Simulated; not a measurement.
The calculation used an electronic-structure code, DFT PBE, scalar-relativistic, plane waves, PAW. All cells share a 420 eV cutoff and Γ-centred k meshes spaced about 0.3 Å⁻¹ or finer (0.25 for metals, 2π included). No spin polarisation.

Relaxed structures of Ta₃BN₃, with energies over the first row. Coordination counts B or N atoms around Ta (for each partner element, those within 1.25 times its shortest distance or 1.15 times the sum of covalent radii, where it is the nearest in units of that sum or under 1.3).

```csv
#,form,sites,V (Å³/atom),coordination,ΔE (meV/atom)
1,I4mm,"Ta 4b, 2a; B 2a; N 4b, 2a",11.8,Ta 6,0
2,Pmm2,"Ta 1a, 1c, 1d; B 1c; N 1b, 1d, 1a",14.2,Ta 5,86
```

A further structure, relaxed alike:

```cif
data_structure
_symmetry_space_group_name_H-M 'Pm-3m'
_symmetry_Int_Tables_number 221
_cell_length_a 4.3523
_cell_length_b 4.3523
_cell_length_c 4.3523
_cell_angle_alpha 90.000
_cell_angle_beta 90.000
_cell_angle_gamma 90.000
_cell_volume 82.44
loop_
_atom_site_label
_atom_site_type_symbol
_atom_site_symmetry_multiplicity
_atom_site_Wyckoff_symbol
_atom_site_fract_x
_atom_site_fract_y
_atom_site_fract_z
_atom_site_occupancy
Ta1 Ta 3 d 0.50000 0.00000 0.00000 1
B1 B 1 a 0.00000 0.00000 0.00000 1
N1 N 3 c 0.00000 0.50000 0.50000 1
```

Problem. Place it among the others.

Solution. It is the lowest, 81 meV/atom below row 1, with space group Pm-3m (No. 221) and 11.8 Å³/atom. Counting B or N atoms around Ta, this cell and row 1 both have Ta 6. Around Ta lie 2 B at 2.18 Å, 4 N at 2.18 Å and 8 Ta at 3.08 Å; B has 6 Ta at 2.18 Å; N has 4 Ta at 2.18 Å.

These runs have no spin–orbit coupling, which can matter for Ta. Trial moments fell under 0.15 μB along the way in Pm-3m, I4mm and Pmm2; another start might hold them. The further cell has imaginary phonons (to 67i cm⁻¹ on its k mesh, which matters in a metal), so it may be a saddle point. A kick in its own cell came back all the same. With atoms moved at random, row 1 came back. Row 2 had no clear such test and can be a saddle point. Some types were kept out of the candidates beforehand, so the set may lack a known form.

Wall-clock times, where recorded: PBE single point (5 runs, 7 atoms), 6.7 to 49 s each on one thread; PBE cell relaxation (3 runs, 7 atoms), 22 s to 5 min each on one thread; PBE phonon run, 6.3 min on 3 threads. They ran on Arm Neoverse V1. Launch command of the longest: `dft run input.yaml --threads 3 --pin off --max-ram 7680MiB --backend cpu --events-out ev --progress --plain --runs-dir out`. Each time covers all that its run computed. The hosts were shared, and the program was a development build.
